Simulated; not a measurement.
## AlAs: modes against the lattice constant

Method: DFT PBEsol, scalar-relativistic, plane waves, PAW. Settings: 420 eV plane-wave cutoff, Γ-centred 14×14×14 mesh, Fermi-Dirac smearing of 0.15 eV. No spin polarisation. Phonons by linear response, acoustic sum rule imposed.

The cell is fixed (symmetry leaves no force on the atoms) and stands under -2.0 GPa:
Space group Fm-3m (No. 225). a = 5.294 Å, b = 5.294 Å, c = 5.294 Å, α = 90.00°, β = 90.00°, γ = 90.00°
```csv
atom,site,symmetry,x,y,z
Al,4a,m-3m,0.0000,0.0000,0.0000
As,4b,m-3m,0.5000,0.0000,0.0000
```

The cell is the ideal cubic rocksalt prototype; this isn't the usual structure of the compound. In a metal, frequencies and elastic constants depend on the k mesh and the smearing, soft modes and shear constants most.

Question: How do the optical zone-centre modes (counted from the lowest optical one, degenerate ones once; i marks imaginary ones) of this metal change over a = 5.206 and 5.294 Å?

Answer:
```
         a (Å)  5.206  5.294
pressure (GPa)    2.5   -2.0
 mode 1 (cm⁻¹)    210    177
```

Of two timed runs behind this (PBEsol phonon), the shorter took 38 s of wall time and the longer 41 s, on one thread (processor not recorded). Launch command: `dft run input.yaml --threads 1 --pin off --max-ram 1228MiB --backend cpu --events-out ev --progress --plain --runs-dir out`. The program was a development build.
